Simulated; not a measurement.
The calculation used DFT PBE, scalar-relativistic, plane waves, PAW. The final run on the 8-atom cell used 420 eV, a Γ-centred 6×6×6 mesh, 0.02 eV smearing and no spin polarisation.

Formation energies are uncorrected and count from the elements' standard states at the same level.

**Question.** Suggest a trial structure for a cubic semiconductor that holds Mg and 2 more elements, with a gap near 1.6 eV, a formation energy near −0.85 eV/atom and about 25 Å³ per atom, in a cell of 8 atoms.

**Answer.** MgCd₃S₄, space group P-43m (No. 215). Mg has 4 S at 2.47 Å; Cd is surrounded by 4 S at 2.56 Å; S is surrounded by 1 Mg at 2.47 Å and 3 Cd at 2.56 Å.

```cif
data_structure
_symmetry_space_group_name_H-M 'P 1'
_symmetry_Int_Tables_number 1
_cell_length_a 5.8674
_cell_length_b 5.8674
_cell_length_c 5.8674
_cell_angle_alpha 90.000
_cell_angle_beta 90.000
_cell_angle_gamma 90.000
_cell_volume 201.99
loop_
_atom_site_label
_atom_site_type_symbol
_atom_site_fract_x
_atom_site_fract_y
_atom_site_fract_z
_atom_site_occupancy
Mg1 Mg 0.50000 0.50000 0.50000 1
Cd1 Cd 0.00000 0.00000 0.50000 1
Cd2 Cd 0.00000 0.50000 0.00000 1
Cd3 Cd 0.50000 0.00000 0.00000 1
S1 S 0.74347 0.74347 0.74347 1
S2 S 0.74347 0.25653 0.25653 1
S3 S 0.25653 0.74347 0.25653 1
S4 S 0.25653 0.25653 0.74347 1
```

The volume per atom is 25.25 Å³ and the density is 4.03 g/cm³. The formation energy is −0.850 eV/atom. The gap on the 6×6×6 mesh of the 8-atom cell is 1.57 eV.

The structure comes from a generated guess, relaxed at this level; another structure or a mixture of phases may lie lower. The answer needn't be unique; the calculation gave this one.

Kohn–Sham gaps at this level usually fall short of measured ones. The reference form of S is held partly by dispersion forces, which this level lacks. A later test with randomly moved atoms came back to the same energy, though modes that don't fit the test's cell weren't probed.

Wall-clock times with 8 atoms in the input, where recorded: PBE single point, 3 s; PBE cell relaxation (2 runs), 14 to 25 s each. They ran on one thread of AMD EPYC 9R45 (Zen 5). Launch command: `dft run input.yaml --threads 1 --pin off --max-ram 2560MiB --backend cpu --events-out ev --progress --plain --runs-dir out`. This isn't a like-for-like benchmark. The hosts were shared, so the times are rough. The program was a development build.
